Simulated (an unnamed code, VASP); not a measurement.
# Te2Mo in two plane-wave programs, part 2 of 2

Aim: how closely do two programs agree when they are given the same cell, functional and k mesh? The cell is taken from a series of runs on this material, whose earlier steps may have relaxed, scaled, displaced or heated it; both programs get it as it stands.

VASP 6.6.1 and the unnamed code.

So far: The starting structure; the unnamed code: single point, PBEsol, spin-orbit coupling.

**3. VASP: single point, PBEsol, spin-orbit coupling**

Level of this step: PBEsol, spin-orbit coupling, no spin polarisation; plane waves and PAW (Mo_sv, Te) (VASP).

The same cell, functional, mesh and smearing now go to VASP, with its own data sets.

Lines of VASP's logs that name or quote its potential files are left out.

Contents of INCAR:

```
SYSTEM = Te2Mo
PREC = Accurate
ENCUT = 400
EDIFF = 1E-06
NELM = 200
ISMEAR = -1
SIGMA = 0.02
LREAL = .FALSE.
ALGO = Normal
GGA = PS
LNONCOLLINEAR = .TRUE.
MAGMOM = 0 0 0 0 0 0 0 0 0 0 0 0 0 0 0 0 0 0 0 0 0 0 0 0 0 0 0
NBANDS = 96
GGA_COMPAT = .FALSE.
LASPH = .TRUE.
LSORBIT = .TRUE.
LMAXMIX = 4
LORBIT = 11
LWAVE = .FALSE.
LCHARG = .FALSE.
ISIF = 2
LDIPOL = .TRUE.
IDIPOL = 3
DIPOL = 0.5 0.5 0.5
LVHAR = .TRUE.
EFERMI = MIDGAP
NELMDL = -8
KPAR = 2
```

Contents of POSCAR:

```
Te2Mo
1.0
    3.4374752561      0.0000000000      0.0000000000
   -1.7187376281      2.9769408967      0.0000000000
    0.0000000000      0.0000000000     57.1000000000
Mo Te
3 6
Direct
    0.3333333333      0.6666666667      0.3832689215
    0.6666666666      0.3333333334      0.5000000000
    0.3333333333      0.6666666667      0.6167310785
    0.6666666666      0.3333333334      0.4151172609
    0.6666666666      0.3333333334      0.3514869181
    0.3333333333      0.6666666667      0.5317733712
    0.3333333333      0.6666666667      0.4682266288
    0.6666666666      0.3333333334      0.6485130819
    0.6666666666      0.3333333334      0.5848827391
```

Contents of KPOINTS:

```
Automatic mesh
0
Gamma
6 6 1
0 0 0
```

PAW data sets: Mo_sv and Te (PBE family, release 64).

The run is started by

```sh
mpirun -np 2 vasp_ncl
```

Numbers of over 12 decimals in the logs are rounded to 6 here.

The log of the run:

```text
[banner, memory and clock lines left out]
running    2 mpi-ranks, on    1 nodes
 distrk:  each k-point on    1 cores,    2 groups
 distr:  one band on    1 cores,    1 groups

 POSCAR found type information on POSCAR MoTe
 POSCAR found :  2 types and       9 ions
|                                                                             |
|               ----> ADVICE to this user running VASP <----                  |
|                                                                             |
|     You enforced a specific xc type in the INCAR file but a different       |
|     [... a line on the potential file left out ...]
|     I HOPE YOU KNOW WHAT YOU ARE DOING!                                     |
|                                                                             |

 LDA part: xc-table for (Slater+PW92), standard interpolation
|                                                                             |
|           W    W    AA    RRRRR   N    N  II  N    N   GGGG   !!!           |
|           W    W   A  A   R    R  NN   N  II  NN   N  G    G  !!!           |
|           W    W  A    A  R    R  N N  N  II  N N  N  G       !!!           |
|           W WW W  AAAAAA  RRRRR   N  N N  II  N  N N  G  GGG   !            |
|           WW  WW  A    A  R   R   N   NN  II  N   NN  G    G                |
|           W    W  A    A  R    R  N    N  II  N    N   GGGG   !!!           |
|                                                                             |
|     One of the lattice vectors is very long (>50 A), but AMIN is rather     |
|     large. This can spoil convergence since charge sloshing might occur     |
|     along the long lattice vector. If problems with convergence are         |
|     observed, try to decrease AMIN to a smaller value (e.g. 0.01).          |
|     Note: This warning only applies if the self-consistency cycle is        |
|     used.                                                                   |
|                                                                             |

 POSCAR, INCAR and KPOINTS ok, starting setup
 FFT: planning ... GRIDC
 FFT: planning ... GRID_SOFT
 FFT: planning ... GRID
 WAVECAR not read
 entering main loop
       N       E                     dE             d eps       ncg     rms          rms(c)
DAV:   1     0.550585585139E+03    0.55059E+03   -0.33693E+04  2448   0.105E+03
DAV:   2    -0.116064818141E+02   -0.56219E+03   -0.54663E+03  2432   0.265E+02
DAV:   3    -0.595508881141E+02   -0.47944E+02   -0.46923E+02  2296   0.680E+01
DAV:   4    -0.618480254974E+02   -0.22971E+01   -0.22649E+01  2656   0.138E+01
DAV:   5    -0.619122560253E+02   -0.64231E-01   -0.63799E-01  2688   0.244E+00
DAV:   6    -0.619141678893E+02   -0.19119E-02   -0.19076E-02  2728   0.387E-01
DAV:   7    -0.619142343846E+02   -0.66495E-04   -0.66453E-04  2704   0.697E-02
DAV:   8    -0.619142366799E+02   -0.22952E-05   -0.22939E-05  2488   0.120E-02    0.314E+01
DAV:   9    -0.604309900560E+02    0.14832E+01   -0.89268E+00  2152   0.137E+01    0.124E+01
DAV:  10    -0.602684889015E+02    0.16250E+00   -0.60547E+00  2152   0.993E+00    0.825E+00
DAV:  11    -0.597644313051E+02    0.50406E+00   -0.17424E+00  2208   0.575E+00    0.504E+00
DAV:  12    -0.597682621226E+02   -0.38308E-02   -0.20941E-01  2296   0.159E+00    0.183E+00
DAV:  13    -0.597620457959E+02    0.62163E-02   -0.11237E-02  2360   0.531E-01    0.116E+00
DAV:  14    -0.597613143236E+02    0.73147E-03   -0.18616E-03  2480   0.200E-01    0.678E-01
[...]
DAV:  24    -0.597608847345E+02   -0.26905E-04   -0.79333E-07  1560   0.162E-03    0.657E-03
DAV:  25    -0.597609331247E+02   -0.48390E-04   -0.18695E-06  1608   0.305E-03    0.258E-03
DAV:  26    -0.597609418196E+02   -0.86949E-05   -0.16762E-07  1360   0.108E-03    0.294E-03
DAV:  27    -0.597609441063E+02   -0.22867E-05   -0.17939E-08  1128   0.485E-04    0.163E-03
DAV:  28    -0.597609532218E+02   -0.91155E-05   -0.69024E-08  1280   0.737E-04    0.758E-04
DAV:  29    -0.597609575690E+02   -0.43472E-05   -0.50131E-08  1256   0.529E-04    0.595E-04
DAV:  30    -0.597609587589E+02   -0.11899E-05   -0.14073E-09  1160   0.238E-04    0.263E-04
DAV:  31    -0.597609596270E+02   -0.86804E-06    0.28298E-09  1088   0.166E-04
   1 F= -.59760960E+02 E0= -.59760960E+02  d E =-.702577E-08  mag=    -0.0000    -0.0000    -0.0000
```

Hardware: 2 MPI ranks of AMD EPYC 7R43 (Zen 3), shared host.

OUTCAR, selected parts (step 3):

```text
ion  position               nearest neighbor table
   1  0.333  0.667  0.383-   5 2.69   5 2.69   5 2.69   4 2.69   4 2.69   4 2.69
   2  0.667  0.333  0.500-   6 2.69   7 2.69   6 2.69   7 2.69   6 2.69   7 2.69
   3  0.333  0.667  0.617-   8 2.69   8 2.69   8 2.69   9 2.69   9 2.69   9 2.69
   4  0.667  0.333  0.415-   1 2.69   1 2.69   1 2.69   7 3.62   7 3.62   7 3.62   5 3.63
   5  0.667  0.333  0.351-   1 2.69   1 2.69   1 2.69   4 3.63
   6  0.333  0.667  0.532-   2 2.69   2 2.69   2 2.69   9 3.62   9 3.62   9 3.62   7 3.63
   7  0.333  0.667  0.468-   2 2.69   2 2.69   2 2.69   4 3.62   4 3.62   4 3.62   6 3.63
   8  0.667  0.333  0.649-   3 2.69   3 2.69   3 2.69   9 3.63
   9  0.667  0.333  0.585-   3 2.69   3 2.69   3 2.69   6 3.62   6 3.62   6 3.62   8 3.63

  LATTYP: Found a hexagonal cell.
 ALAT       =     3.4374752561
 C/A-ratio  =    16.6110286608

 Subroutine GETGRP returns: Found 12 space group operations
 (whereof 12 operations were pure point group operations)

The static configuration has the point symmetry D_3h.

 Found     10 irreducible k-points:

   k-points           NKPTS =     10   k-points in BZ     NKDIM =     10   number of bands    NBANDS=     96

   dimension x,y,z NGX =    24 NGY =   24 NGZ =  378
   dimension x,y,z NGXF=    48 NGYF=   48 NGZF=  756

   ENCUT  =  400.0 eV  29.40 Ry    5.42 a.u.   5.61  5.61 93.12*2*pi/ulx,y,z

   NELECT =      78.0000    total number of electrons

 k-points in reciprocal lattice and weights: Automatic mesh
   0.00000000  0.00000000  0.00000000       0.028
   0.16666667 -0.00000000  0.00000000       0.083
  -0.16666667  0.00000000  0.00000000       0.083
   0.33333333 -0.00000000  0.00000000       0.083
  -0.33333333  0.00000000  0.00000000       0.083
   0.50000000 -0.00000000  0.00000000       0.083
   0.16666667  0.16666667  0.00000000       0.167
   0.33333333  0.16666667  0.00000000       0.167
  -0.33333333 -0.16666667  0.00000000       0.167
   0.33333333  0.33333333  0.00000000       0.056

 dipolmoment           0.000000      0.000000     -0.000000 electrons x Angstroem

 average (electrostatic) potential at core
       1 -81.0151       2 -81.0110       3 -81.0151       4 -93.8541       5 -93.8220
       6 -93.8646       7 -93.8646       8 -93.8220       9 -93.8541

 E-fermi :   0.6661

 k-point     1 :       0.0000    0.0000    0.0000
  band No.  band energies     occupation
    ...
     74      -0.6147      1.00000
     75       0.3220      1.00000
     76       0.3220      1.00000
     77       0.3512      1.00000
     78       0.3512      1.00000
     79       2.9634      0.00000
     80       2.9634      0.00000
     81       3.0339      0.00000
     82       3.0339      0.00000
     83       3.1665      0.00000
    ...

 k-point     2 :       0.1667   -0.0000    0.0000
  band No.  band energies     occupation
    ...
     74      -0.6569      1.00000
     75      -0.1785      1.00000
     76      -0.1785      1.00000
     77      -0.0283      1.00000
     78      -0.0283      1.00000
     79       2.1085      0.00000
     80       2.1085      0.00000
     81       2.1824      0.00000
     82       2.1824      0.00000
     83       2.2861      0.00000
    ...

 k-point     3 :      -0.1667    0.0000    0.0000
  band No.  band energies     occupation
    ...
     74      -0.6569      1.00000
     75      -0.1785      1.00000
     76      -0.1785      1.00000
     77      -0.0283      1.00000
     78      -0.0283      1.00000
     79       2.1085      0.00000
     80       2.1085      0.00000
     81       2.1824      0.00000
     82       2.1824      0.00000
     83       2.2861      0.00000
    ...

  Total        4.6528334      4.6528334      3.8469324     -0.0000000     -0.0000000     -0.0000000
  in kB       12.7579878     12.7579878     10.5482215     -0.0000000     -0.0000000     -0.0000000
  external PRESSURE =      12.0213990 kB  Pullay stress =       0.0000000 kB

  energy-cutoff  :      400.00
  volume of cell :      584.31
      direct lattice vectors                 reciprocal lattice vectors
     3.437475256  0.000000000  0.000000000     0.290911185  0.167957651  0.000000000
    -1.718737628  2.976940897  0.000000000     0.000000000  0.335915302  0.000000000
     0.000000000  0.000000000 57.100000000     0.000000000  0.000000000  0.017513135

 POSITION                                       TOTAL-FORCE (eV/Angst)
 -----------------------------------------------------------------------------------
     -0.00000      1.98463     21.88466         0.000000      0.000000     -0.090562
      1.71874      0.99231     28.55000        -0.000000      0.000000      0.000000
     -0.00000      1.98463     35.21534        -0.000000      0.000000      0.090562
      1.71874      0.99231     23.70320         0.000000     -0.000000      0.004548
      1.71874      0.99231     20.06990        -0.000000      0.000000     -0.167627
     -0.00000      1.98463     30.36426         0.000000      0.000000      0.039933
     -0.00000      1.98463     26.73574         0.000000      0.000000     -0.039933
      1.71874      0.99231     37.03010         0.000000      0.000000      0.167627
      1.71874      0.99231     33.39680         0.000000      0.000000     -0.004548
 -----------------------------------------------------------------------------------
    total drift:                                0.000002     -0.000001     -0.000000

  FREE ENERGIE OF THE ION-ELECTRON SYSTEM (eV)
  ---------------------------------------------------
  free  energy   TOTEN  =       -59.7609596270 eV

  energy  without entropy=      -59.7609596200  energy(sigma->0) =      -59.76095962

 vacuum level on the upper side and lower side of the slab         4.901         4.901

 Spin-Orbit-Coupling matrix elements
 Ion:    1  E_soc:     -0.2050249
 Ion:    2  E_soc:     -0.2054870
 Ion:    3  E_soc:     -0.2050249
 Ion:    4  E_soc:     -0.1997983
 Ion:    5  E_soc:     -0.1977105
 Ion:    6  E_soc:     -0.1999914
 Ion:    7  E_soc:     -0.1999914
 Ion:    8  E_soc:     -0.1977105
 Ion:    9  E_soc:     -0.1997983

 total charge
# of ion       s       p       d       tot
------------------------------------------
    1        2.262   6.160   4.043  12.466
    2        2.263   6.160   4.049  12.472
    3        2.262   6.160   4.043  12.466
    4        1.388   1.985   0.075   3.448
    5        1.385   1.995   0.068   3.448
    6        1.388   1.985   0.075   3.448
    7        1.388   1.985   0.075   3.448
    8        1.385   1.995   0.068   3.448
    9        1.388   1.985   0.075   3.448
--------------------------------------------------
tot         15.109  30.410  12.572  58.091

 magnetization (x)
# of ion       s       p       d       tot
------------------------------------------
    1       -0.000  -0.000   0.000  -0.000
    2       -0.000  -0.000  -0.000  -0.000
    3        0.000   0.000   0.000   0.000
    4        0.000   0.000   0.000   0.000
    5        0.000  -0.000   0.000  -0.000
    6       -0.000   0.000   0.000  -0.000
    7        0.000   0.000   0.000   0.000
    8       -0.000   0.000   0.000   0.000
    9        0.000   0.000   0.000   0.000
--------------------------------------------------
tot          0.000  -0.000   0.000   0.000

 magnetization (y)
# of ion       s       p       d       tot
------------------------------------------
    1        0.000   0.000   0.000   0.000
    2        0.000  -0.000   0.000   0.000
    3       -0.000   0.000   0.000  -0.000
    4        0.000   0.000  -0.000   0.000
    5        0.000   0.000  -0.000  -0.000
    6        0.000   0.000   0.000   0.000
    7        0.000   0.000   0.000   0.000
    8       -0.000   0.000   0.000  -0.000
    9        0.000   0.000   0.000   0.000
--------------------------------------------------
tot          0.000   0.000  -0.000   0.000

 magnetization (z)
# of ion       s       p       d       tot
------------------------------------------
    1        0.000   0.000  -0.000  -0.000
    2       -0.000   0.000  -0.000  -0.000
    3        0.000   0.000   0.000   0.000
    4        0.000  -0.000   0.000  -0.000
    5        0.000   0.000   0.000   0.000
    6        0.000  -0.000   0.000  -0.000
    7        0.000  -0.000   0.000  -0.000
    8        0.000   0.000   0.000   0.000
    9        0.000  -0.000  -0.000  -0.000
--------------------------------------------------
tot          0.000   0.000  -0.000  -0.000

[... 3 further parts left out ...]
```

This run has no spin polarisation, so a moment on Mo, if there is one, isn't seen.

**4. Differences**

Known differences besides the potentials themselves: spin-orbit coupling enters by fully relativistic files in the unnamed code and inside the spheres in VASP; the unnamed code cuts the interaction across the vacuum, VASP repeats the sheet with a dipole correction (LDIPOL); the data sets hold 138 valence electrons in the unnamed code (on its fully relativistic PAW (standard-fr) files) and 78 in VASP; the cutoff is 420 eV in the unnamed code and 400 eV in VASP; the unnamed code makes its cores anew for this functional, VASP keeps those of its PBE data sets. Total energies have different zeros and are not compared.

Compared:

```tsv
quantity	unnamed code	VASP	difference
gap on the k mesh (eV)	0.665	0.658	+0.007
```

Forces (eV/Å; atoms numbered as in POSCAR):

```tsv
atom	unnamed code x, y, z	VASP x, y, z
Mo1	0.000, 0.000, -0.090	0.000, 0.000, -0.091
Mo2	0.000, 0.000, 0.000	0.000, 0.000, 0.000
Mo3	0.000, 0.000, 0.090	0.000, 0.000, 0.091
Te4	0.000, 0.000, -0.034	0.000, 0.000, 0.005
Te5	0.000, 0.000, -0.131	0.000, 0.000, -0.168
Te6	0.000, 0.000, 0.002	0.000, 0.000, 0.040
Te7	0.000, 0.000, -0.002	0.000, 0.000, -0.040
Te8	0.000, 0.000, 0.131	0.000, 0.000, 0.168
Te9	0.000, 0.000, 0.034	0.000, 0.000, -0.005
```

The forces differ by 18 meV/Å r.m.s., which is 33.5 % of the r.m.s. force of 0.053 eV/Å (both taken over all components). A gap on the mesh is an upper bound, since the band edges may lie between its points. Where the cell holds vacuum, a pressure given here is an average over it and none of the material.

**5. Other set-ups**

Further runs change the set-up of one program: the unnamed code's method, potentials or start, or VASP's data sets, cutoff or form of LDA. The table gives the unnamed code less VASP for each quantity, since a change that brings one quantity closer may part another.

```tsv
run	r.m.s. force difference (meV/Å)	gap on the k mesh (eV)
as above	18	0.0073
VASP with the data sets Mo and Te_sv_GW and a cutoff of 520 eV	11	-0.0081
```

**6. Outcome**

```yaml
r_m_s_force_difference_single_point_pbesol_spin_orbit_coupling: 18 meV/Å
```

The r.m.s. force difference is 18 meV/Å (single point, PBEsol, spin-orbit coupling), beyond the 12 meV/Å picked in this series as the mark of a large difference. The data sets hold unlike numbers of valence electrons (138 in the unnamed code and 78 in VASP), so part of the differences may come from the potentials. Single point, PBEsol, spin-orbit coupling, VASP with the data sets Mo and Te_sv_GW and a cutoff of 520 eV: r.m.s. force difference goes from 18 to 11 meV/Å; the difference in gap on the k mesh goes from 0.0073 to -0.0081 eV. Such differences can come from data sets, numerical settings and the points named under the comparisons, not from the functional's error against experiment.

[Lines on the potential files, build, host, timing and source positions are cut from VASP's logs without a mark.]

[Logs are printed without paths, hosts, clocks, repeated set-up lines and the standing remarks that a program may print on its own settings, such as how far it seeks lower states.]

[Hosts, paths, dates, database ids (printed as entryN), source tags and the programs' standing remarks are cut or masked in the printed files.]

[VASP runs that did not converge can be left out without a line of their own.]
